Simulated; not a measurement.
# Bands of VS

```
V S
1.0
     0.00000    2.68120    2.68120
     2.68120    0.00000    2.68120
     2.68120    2.68120    0.00000
V S
1 1
Direct
  0.00000 0.00000 0.00000
  0.25000 0.25000 0.25000
```

Atom numbers follow the list: V1, S2.

The structure comes from a relaxation in the same program, started in the zincblende type, and has space group F-43m. Whether it is a known phase or the ground state wasn't checked.

The magnetic state is the one reached from the start moments; no search over orders was made, so it needn't be the ground state.

Theory: DFT, PBE, all-electron LAPW, scalar-relativistic.

Numerical set-up: a Γ-centred 14×14×14 k mesh, Fermi–Dirac smearing of 0.05 eV, basis error target 1 meV/atom, spin-polarised from start moments V1 1.5 μB, ending with a cell moment of 2.24 μB.

Points in fractions of the reciprocal vectors of this cell: Γ (0, 0, 0), X (-0.5, -0.5, 0), U (-0.375, -0.375, 0.25), K (-0.375, 0, 0.375), L (0, 0, 0.5), W (-0.5, -0.25, 0.25). The path joins them by straight lines in the order Γ–X–U–K–Γ–L–W–X; legs that retrace an earlier one aren't tabulated. Energies are in eV from the Fermi level.

**Question.** List the spin-up levels at X between -8 and 2.5 eV.

**Answer.** -6.25, -4.11 (×2), -1.49, -0.50, -0.40, 0.38 (×2).

**Question.** List the spin-up levels at L between -8 and 2.5 eV.

**Answer.** -6.12, -4.41 (×2), -0.68 (×2), -0.18, 1.53 (×2).

**Question.** List the spin-down levels at K between -8 and 2.5 eV.

**Answer.** -5.40, -4.58, -3.88, -0.45, 1.14, 1.20, 2.38.

**Question.** What is the band gap?

**Answer.** none: bands cross the Fermi level, a metal.

The run behind this (2 atoms in its input) took 61 s on one thread (processor not recorded). The program was a development build.
